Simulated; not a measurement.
Method: DFT PBE+D3(BJ), scalar-relativistic, plane waves, PAW. All cells share a 420 eV cutoff and Γ-centred k meshes spaced at most about 0.3 Å⁻¹ (2π included). No spin polarisation.

Energies over the elements count from the elements' standard structures at the same level, with no fitted energy shifts.

These are static total energies at zero pressure. Kohn–Sham gaps at this level usually fall short of measured ones.

The competitors are the elements and 1 reference phase of this chemical system (from databases or known types: SiS2), relaxed at the same level; other known phases may be missing.

Task: Suggest a crystal containing Si and S that lies within 0.1 eV/atom of the hull of database phases or under it, with a gap near 1.4 eV.

Result: SiS2, space group P-3m1 (No. 164), at -0.645 eV/atom against the elements, with a gap of 1.36 eV on its mesh. Si has 6 S at 2.30 Å; S has 3 Si at 2.30 Å.

```cif
data_structure
_symmetry_space_group_name_H-M 'P 1'
_symmetry_Int_Tables_number 1
_cell_length_a 3.2681
_cell_length_b 3.2681
_cell_length_c 5.7502
_cell_angle_alpha 90.000
_cell_angle_beta 90.000
_cell_angle_gamma 120.000
_cell_volume 53.19
loop_
_atom_site_label
_atom_site_type_symbol
_atom_site_fract_x
_atom_site_fract_y
_atom_site_fract_z
_atom_site_occupancy
Si1 Si 0.00000 0.00000 0.50000 1
S1 S 0.33333 0.66667 0.73008 1
S2 S 0.66667 0.33333 0.26992 1
```

The lowest competing phase:

```
phase      space group             source  share of atoms  ΔE_f (eV/atom)
 SiS2  P2_1/c (No. 14)  Materials Project          1.0000          -0.673
```

The candidate lies 28 meV/atom above it. The candidate matches no cell in the subsets of the Crystallography Open Database and the Materials Project at hand. That margin is within the range where metastable phases are often made. Checks: phonons real on a 3×3×1 q mesh, imaginary between its points (to 11i cm⁻¹, which can come from the interpolation). The Crystallography Open Database lists this formula in another space group (No. 72, 122). It has the cadmium iodide type. Other answers may fit too; this one was computed.
